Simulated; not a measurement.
The system is AlCu.

```
Al Cu
1.0
     0.00000    2.25677    2.25677
     2.25677    0.00000    2.25677
     2.25677    2.25677    0.00000
Al Cu
1 1
Cartesian
  3.3852 3.3852 3.3852
  0.0000 0.0000 0.0000
```

The cell was built by a generator and needn't be a form met in nature.

| Property | Result |
| --- | --- |
| Program | unnamed code |
| Task | relaxation of cell and atoms |
| Functional | B3LYP |
| Potentials or basis | built-in PAW |
| Cutoff | 420 eV (not typed: the program's choice for these potentials) |
| k mesh | 5 × 5 × 5 |
| Occupations | fermi-dirac, width 0.05 eV |
| Spin | no spin polarisation |

At the start: volume 11.49 Å³/atom.

Question: How do energy, volume and symmetry change on relaxing?

Answer: It ends after 12 steps and the volume is 22.27 Å³/atom (+93.8 %); space group F-43m (No. 216, to 0.05 Å).

Step by step:
| step | energy change (eV) | largest force (eV/Å) | volume (Å³) |
| --- | --- | --- | --- |
| 1 | 0.0000 | 0.0000 | 22.99 |
| 2 | -1.9641 | 0.0000 | 26.52 |
| 3 | -3.1830 | 0.0000 | 30.39 |
| 4 | -3.8327 | 0.0000 | 34.73 |
| 5 | -3.9523 | 0.0000 | 37.78 |
| 6 | -3.9524 | 0.0000 | 37.74 |
| 7 | -4.1973 | 0.0000 | 37.74 |
| 8 | -4.3150 | 0.0000 | 40.22 |
| 9 | -4.3771 | 0.0000 | 43.56 |
| 10 | -4.3795 | 0.0000 | 44.42 |
| 11 | -4.3794 | 0.0000 | 44.55 |
| 12 | -4.3824 | 0.0000 | 44.55 |

Final structure:
```
CELL_PARAMETERS angstrom
0.00000 2.81363 2.81363
2.81363 0.00000 2.81363
2.81363 2.81363 0.00000
ATOMIC_POSITIONS crystal
Al 0.75000 0.75000 0.75000
Cu 0.00000 0.00000 0.00000
```

Caveat: the k mesh is coarse (spacing up to 0.48 Å⁻¹), so the values aren't converged, least of all with exact exchange; the volume moved by over 15 %; the plane-wave basis is chosen anew once the cell has moved, so the energies of steps on either side of that aren't comparable; the PAW data sets come from PBE, with cores solved anew for the run's functional, which leaves a small shift of forces and pressure.

The B3LYP cell relaxation behind this (2 atoms in its input) took 85 s of wall time on one NVIDIA H100 GPU, with 2 threads of AMD EPYC 7R13 (Zen 3). The host was shared, and the program was a development build.
